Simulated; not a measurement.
# Pd, diamond: geometry optimisation

The calculation used DFT, r2SCAN, plane waves (500 eV) with PAW, scalar-relativistic. The PAW files were generated under PBE, with cores re-solved for the functional.

k-point mesh 10×10×10, Fermi-Dirac smearing 0.1 eV, no spin polarisation. Cell and atoms relax.

Starting structure:

```yaml
crystal:
  lattice:
    - [0.0, 2.7082278367, 2.7082278367]
    - [2.7082278367, 0.0, 2.7082278367]
    - [2.7082278367, 2.7082278367, 0.0]
  atoms:
    - { symbol: Pd, position: [0.125, 0.125, 0.125] }
    - { symbol: Pd, position: [0.875, 0.875, 0.875] }
hamiltonian:
  xc: r2scan
  pseudopotentials:
    kind: paw
    paw:
      Pd: "pseudopotentials/Pd.paw"
basis:
  ecutwfc: 500
  fft_grid_basis: typed
kpoints:
  mp_grid: { grid: [10, 10, 10], shift: [0, 0, 0] }
magnetization:
  spin_polarized: false
scf:
  occupations: { method: fermi_dirac, width: 0.1 }
relax:
  max_steps: 60
  f_tol: 0.01
  cell: {}
```

**Question.** The pressure at the start is 21.4 GPa. By how much does the volume change?

**Answer.** From 19.86 to 23.63 Å³ per atom, 19.0 %. The final cell has a = 5.739 Å.

**Question.** How much energy does the relaxation gain?

**Answer.** 209.2 meV per atom.

Run time: the r2SCAN relaxation behind this (2 atoms in its input) took 41 s of wall time on one thread of Intel Xeon Platinum 8259CL (Skylake/Cascade Lake). The command was `dft run input.yaml --threads 1 --pin off --max-ram 3584MiB --backend cpu --events-out ev --progress --plain --runs-dir out`. The host was shared with other jobs. The program was a development build.
